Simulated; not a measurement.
# Rb2TeI6 single point

The input, for the program (plane waves, PAW):

```yaml
crystal:
  lattice:
    - [0.0, 5.808665, 5.808665]
    - [5.808665, 0.0, 5.808665]
    - [5.808665, 5.808665, 0.0]
  atoms:
    - { symbol: I, position: [0.75, 0.25, 0.25] }
    - { symbol: I, position: [0.25, 0.75, 0.25] }
    - { symbol: I, position: [0.25, 0.75, 0.75] }
    - { symbol: I, position: [0.75, 0.25, 0.75] }
    - { symbol: I, position: [0.25, 0.25, 0.75] }
    - { symbol: I, position: [0.75, 0.75, 0.25] }
    - { symbol: Rb, position: [0.25, 0.25, 0.25] }
    - { symbol: Rb, position: [0.75, 0.75, 0.75] }
    - { symbol: Te, position: [0.0, 0.0, 0.0] }
  symmetry: { tolerance: 0.0003 }
kpoints:
  mp_grid: { grid: [4, 4, 4], shift: [0, 0, 0] }
  band_path:
    path:
      - [0.0, 0.0, 0.0]
      - [0.5, 0.0, 0.5]
      - [0.625, 0.25, 0.625]
      - [0.375, 0.375, 0.75]
      - [0.0, 0.0, 0.0]
      - [0.5, 0.5, 0.5]
      - [0.5, 0.25, 0.75]
      - [0.5, 0.0, 0.5]
    npoints: 8
magnetization:
  spin_polarized: false
scf:
  occupations: { method: fermi_dirac }
  lower_state_search: "off"
  max_iter: 200
hamiltonian:
  pseudopotentials: { kind: paw }
  xc: lda
basis:
  ecutwfc: 420
  fft_grid_basis: typed
output:
  forces: true
  stress: true
  eigenvalues: true
  bader: true
  populations: true
  elf: true
  write_potential: true
  volumetric_format: npy
  dos:
    e_range: [-12, 8]
    de: 0.05
    projected: { site_lists: { I: [I], Rb: [Rb], Te: [Te] } }
checkpoint:
  read: saved_state
```

The run starts from an earlier solution of this cell. 

Output (shortened):

```
Pseudopotentials: kind: paw
Pseudopotential: I, paw, valence charge 17, recommended cutoff 420 eV (normal), I.paw
Pseudopotential: Rb, paw, valence charge 9, recommended cutoff 420 eV (normal), Rb.paw
Pseudopotential: Te, paw, valence charge 16, recommended cutoff 420 eV (normal), Te.paw
Functional definition: SPW92
  exchange = slater_x
  correlation = pw_c
Crystal: 9 atoms, lattice volume = 391.976 Å³
Basis set: ecut = 420 eV, 7727 PW (Γ)
Bands: 82, of which v1, the nominal top of the filled ones, is band 68 counted from 1 (67 counted from 0)
Symmetry: 48 space group operations
Space group: Fm-3m (ITA 225), of the structure as read, at distance tolerance 2.2e-3 Å
k-points: 8 of 64
Initial density: read from a saved state, or passed on in memory by an earlier SCF of this step, an earlier step, the calling program or the single point that the run made first
Functional: x = slater, c = lda
SCF iter   1: F=—  Δρ=3.87e-4  dr2=6.90e-4
SCF iter   2: F=—  Δρ=1.88e-4  dr2=8.36e-5
SCF iter   3: F=—  Δρ=8.79e-5  dr2=2.58e-5
SCF iter   4: F=—  Δρ=1.49e-5  dr2=1.35e-6
SCF iter   5: F=—  Δρ=5.94e-6  dr2=1.16e-7
SCF iter   6: F=-57310.5155 eV  Δρ=1.13e-6  dr2=6.48e-9
Free energy (F): -57310.5155 eV
Harris-Foulkes:  -57310.5155 eV  (|F-HF|=4.90e-9)
Internal energy: -57310.5144 eV  (E = F + TS)
E sigma→0 (E₀):  -57310.5150 eV
Entropy (-TS):   -0.0012 eV (-0.132 meV/atom)
Fermi energy:    4.7477 eV
--- Forces (eV/Å), atoms counted from 1 ---
  atom   1  I      0.1638     0.0000     0.0000
  atom   2  I      0.0000     0.1638     0.0000
  atom   3  I     -0.1638     0.0000     0.0000
  atom   4  I      0.0000    -0.1638     0.0000
  atom   5  I      0.0000     0.0000     0.1638
  atom   6  I      0.0000     0.0000    -0.1638
  atom   7  Rb     0.0000     0.0000     0.0000
  atom   8  Rb     0.0000     0.0000     0.0000
  atom   9  Te     0.0000     0.0000     0.0000
--- Stress (GPa, compression-positive) ---
       -0.8880       0.0000       0.0000
        0.0000      -0.8880       0.0000
        0.0000       0.0000      -0.8880
  P = ⅓ Tr σ = -0.8880 GPa (-8.880 kbar)
--- Löwdin populations: 9 sites ---
  site symbol       q [e]
     0      I     17.2968
     1      I     17.2968
     2      I     17.2968
     3      I     17.2968
     4      I     17.2968
     5      I     17.2968
     6     Rb      8.3077
     7     Rb      8.3077
     8     Te     15.2321
  spilling = 0.0027 (of n_electrons = 136.0000)
--- Bader charges: 9 sites ---
  site symbol  charge [e]  shift [e]
     0      I     -0.4202     0.0000
     1      I     -0.4202     0.0000
     2      I     -0.4202     0.0000
     3      I     -0.4202     0.0000
     4      I     -0.4202     0.0000
     5      I     -0.4202     0.0000
     6     Rb      0.8442     0.0000
     7     Rb      0.8442     0.0000
     8     Te      0.8329     0.0000
```

Origin: a known structure type with other elements, at an estimated volume, so it need not be a known compound.

The run behind this (9 atoms in its input) needed 2 min on one thread (processor not recorded). The program was a development build.
